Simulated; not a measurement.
## Is this BP structure a true minimum?

The structure comes from a generated guess, relaxed at this level; another structure or a mixture of phases may lie lower.

Method: DFT PBE, scalar-relativistic, plane waves, PAW. Settings: cutoff 420 eV, Γ-centred mesh 12×12×6 on the computed 6-atom cell, Gaussian smearing of 0.10 eV; no spin polarisation.

The cell below (6 atoms, space group P6_422 (No. 181)) is relaxed within its symmetry.

```xyz
6
Lattice="3.2789 0.0000 0.0000 -1.6395 2.8396 0.0000 0.0000 0.0000 6.9955" Properties=species:S:1:pos:R:3 pbc="T T T"
B    -0.8197    1.4198    2.3318
B     1.6395    0.0000    0.0000
B     0.8197    1.4198    4.6637
P     0.8197    1.4198    1.1659
P    -0.8197    1.4198    5.8296
P     1.6395    0.0000    3.4977
```

For the test a repeat of it with 12 atoms (edges 3.28, 3.28, 13.99 Å) was strained at random (σ = 1.5 % a component), the atoms were moved at random (σ = 0.05 Å), and all was relaxed again on a coarse 6×6×2 mesh (in the run’s order of axes) with 0.20 eV smearing, with no symmetry imposed.

Q: Is the structure stable against such a distortion?

A: It returns, within 1 meV/atom of the unmoved cell on that mesh and with the same symmetry when read at 0.1 Å. No instability shows in this cell; modes of other wave vectors, which need another repeat, aren't tested. Another cell of BP relaxed alike, in P3_121, lies 0.30 eV/atom lower, so this cell isn't the stable form at this level.

Wall-clock times, where recorded: PBE single point (12 atoms), 5.2 s; PBE cell relaxation (3 runs, 6 to 12 atoms), 45 to 97 s each. They ran on one thread of Arm Neoverse N1 or Arm Neoverse V1. Launch command: `dft run input.yaml --threads 1 --pin off --max-ram 2560MiB --backend cpu --events-out ev --progress --plain --runs-dir out`. The times give a sense of scale, and aren't a controlled comparison. The hosts were shared with other jobs. The program was a development build.
